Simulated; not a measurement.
## As$_{2}$S$_{3}$ (P-3m1)

Theory: DFT PBE, scalar-relativistic, plane waves, PAW.

Settings: cutoff 420 eV, Γ-centred mesh 12×12×4 on the computed 5-atom cell, Gaussian smearing of 0.02 eV; no spin polarisation.

The structure is relaxed at this level of theory with its symmetry kept, and needn't be the ground state of this composition.

Space group P-3m1 (No. 164). a = 3.643 Å, b = 3.643 Å, c = 10.140 Å, α = 90.00°, β = 90.00°, γ = 120.00°
```tsv
atom	site	symmetry	x	y	z
As	2d	3m.	0.6667	0.3333	0.8325
S	1a	-3m.	0.0000	0.0000	0.0000
S	2d	3m.	0.6667	0.3333	0.3014
```

* Space group: P-3m1 (No. 164)
* Volume per atom: 23.31 Å³
* Formation energy from the elements' standard states (uncorrected): -0.072 eV/atom
* Kohn–Sham band gap: 0.90 eV
* Orbital (Löwdin) character of the top 1 eV of the valence band: S 3p 78 %, As 4s 15 %
* Orbital (Löwdin) character of the lowest 1 eV of the conduction band: As 4p 59 %, S 3p 27 %, S 3s 7 %, unprojected 6 %
* Bader charge by site (e): As (2 in the cell) 0.87, S (1 in the cell) -0.68, S (2 in the cell) -0.53

The cell holds layers, chains or molecules and no dispersion correction was added, so their binding is poorly described.

The cell was found from a structure generator's guess, not taken from experiment. Kohn–Sham gaps at this level usually fall short of measured ones. Löwdin shares on free-atom orbitals overweight diffuse shells in the empty bands.

Wall time of the runs with 5 atoms in the input, where recorded: PBE cell relaxation, 31 s; PBE single point, 79 s. They ran on one thread of Arm Neoverse V2. Launch command: `dft run input.yaml --threads 1 --pin off --max-ram 2560MiB --backend cpu --events-out ev --progress --plain --runs-dir out`. This isn't a like-for-like benchmark. The hosts were shared with other jobs. The program was a development build.
